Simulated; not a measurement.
All numbers below come from an electronic-structure code, DFT PBE, scalar-relativistic, plane waves, PAW. Several structures of TeSe3 were relaxed, and the powder pattern of one of them was computed from 10° to 70° in 2θ (λ = 1.5406 Å; lines under 1 % are left out).

Cu Kα1 powder pattern (kinematic, no thermal factors).
```tsv
2θ (°)	relative intensity
19.87	4
28.24	4
34.77	100
40.37	49
45.38	2
50.00	2
58.42	33
69.81	38
```

Question: Which structure gives it?
A. Space group Fm-3m (No. 225), cubic, a = 7.084 Å. Te is surrounded by 8 Se at 3.07 Å and 6 Se at 3.54 Å; around Se on a site of symmetry m-3m lie 8 Se at 3.07 Å and 6 Te at 3.54 Å; Se on a site of symmetry -43m has 4 Se at 3.07 Å, 4 Te at 3.07 Å and 6 Se at 3.54 Å.
B. Space group Pm-3m (No. 221), cubic, a = 4.465 Å. Te is surrounded by 12 Se at 3.16 Å; Se has 4 Te at 3.16 Å and 8 Se at 3.16 Å.
C. Space group P4/mmm (No. 123), tetragonal, a = 2.951 Å, c = 11.871 Å. Te has 4 Te at 2.95 Å and 2 Se at 3.26 Å; Se on a site of symmetry 4mm has 1 Se at 2.67 Å, 4 Se at 2.95 Å and 1 Te at 3.26 Å; Se on a site of symmetry 4/mmm is surrounded by 2 Se at 2.67 Å and 4 Se at 2.95 Å.
D. Space group P6/mmm (No. 191), hexagonal, a = 6.235 Å, c = 2.879 Å. Te has 2 Te at 2.88 Å and 6 Se at 3.12 Å; Se is surrounded by 2 Se at 2.88 Å, 4 Se at 3.12 Å and 2 Te at 3.12 Å.

Answer: B. Its strongest line, at 2θ = 34.77°, has d = λ/(2 sin θ) = 2.578 Å and is the (1 1 1) reflection of the conventional Pm-3m cell with a = 4.465 Å. The others have their strongest lines at 35.8° (A); 30.3° (C); 33.2° (D).

The cells needn't be stable.
